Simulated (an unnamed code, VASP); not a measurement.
## Pd in VASP and in the unnamed code

INCAR

```
ALGO = Normal
EDIFF = 1E-6
EDIFFG = -0.01
ENCUT = 600
GGA = PE
IBRION = 2
ISIF = 3
ISMEAR = -1
ISPIN = 2
LASPH = True
LCHARG = False
LMAXMIX = 4
LORBIT = 11
LREAL = False
LWAVE = False
MAGMOM = 0.5 -0.5
NELM = 150
NSW = 80
PREC = Accurate
SIGMA = 0.05
```

File KPOINTS:

```
k-points
0
Gamma
  10 10 10
```

Contents of POSCAR:

```
Pd
1.0
    0.0000000000      2.7082278367      2.7082278367
    2.7082278367      0.0000000000      2.7082278367
    2.7082278367      2.7082278367      0.0000000000
Pd
2
Direct
    0.1250000000      0.1250000000      0.1250000000
    0.8750000000      0.8750000000      0.8750000000
```

Input for the unnamed code:

```yaml
crystal:
  lattice:
    - [0.0, 2.7082278367, 2.7082278367]
    - [2.7082278367, 0.0, 2.7082278367]
    - [2.7082278367, 2.7082278367, 0.0]
  atoms:
    - { symbol: Pd, position: [0.125, 0.125, 0.125], spin: 0.5 }
    - { symbol: Pd, position: [0.875, 0.875, 0.875], spin: -0.5 }
hamiltonian:
  xc: pbe
  pseudopotentials:
    kind: paw
    paw:
      Pd: "pseudopotentials/Pd.paw"
basis:
  ecutwfc: 420
  fft_grid_basis: typed
kpoints:
  mp_grid: { grid: [10, 10, 10], shift: [0, 0, 0] }
magnetization:
  spin_polarized: true
scf:
  occupations: { method: fermi_dirac, width: 0.05 }
relax:
  max_steps: 60
  f_tol: 0.01
  cell: {}
```

The cell was built by a generator and needn't be a form met in nature.

Alike in both runs: task relaxation of cell and atoms; functional PBE; k mesh 10 × 10 × 10; occupations fermi-dirac, width 0.05 eV; collinear spin.

|  | VASP | unnamed code |
| --- | --- | --- |
| version | VASP 6.6.1 | unnamed code |
| potentials or method | VASP PAW PBE potentials, release 64 (Pd) | plane waves (420 eV) with PAW, scalar-relativistic |
| plane-wave cutoff (eV) | 600 | 420 |
| valence electrons in the cell | 20 | 36 |

The unnamed code gave:

```
net moment per atom (μB)                                      : 0.46
size of the moment on the site where the two differ most (μB) : 0.45
relaxed volume (Å³/atom)                                      : 24.50
relaxed cell length with the largest relative difference (Å)  : 4.107
energy change over the relaxation (meV/atom)                  : -288
```

Task: Estimate VASP's values.

Result: net moment per atom (μB): 0.00; size of the moment on the site where the two differ most (μB): 0.00; relaxed volume (Å³/atom): 24.37; relaxed cell length with the largest relative difference (Å): 4.100; energy change over the relaxation (meV/atom): -266.

The net moments differ so much that the two runs ended in different magnetic states, which moves the other rows too. Site moments also hang on the region over which each program counts them. The two sets of potentials don't hold the same shells in valence. The unnamed code warned: «seeded_moment_not_kept».

Caveats: the volume moved by over 15 % (VASP).

How long it took:

|  | VASP | unnamed code |
| --- | --- | --- |
| wall time | not given | 114 s |
| run on | 1 core | 1 thread |
| processor | AMD EPYC 9R45 (Zen 5) | Intel Xeon Platinum 8259CL (Skylake/Cascade Lake) |
| launch command | `mpirun -np 1 vasp_std > vasp.out` | `dft run input.yaml --threads 1 --pin off --max-ram 3584MiB --backend cpu --events-out ev --progress --plain --runs-dir out` |

Each run was timed once on a host shared with other jobs, which can slow it. The unnamed code's time covers its whole relaxation, of 8 steps. The unnamed code was a development build.
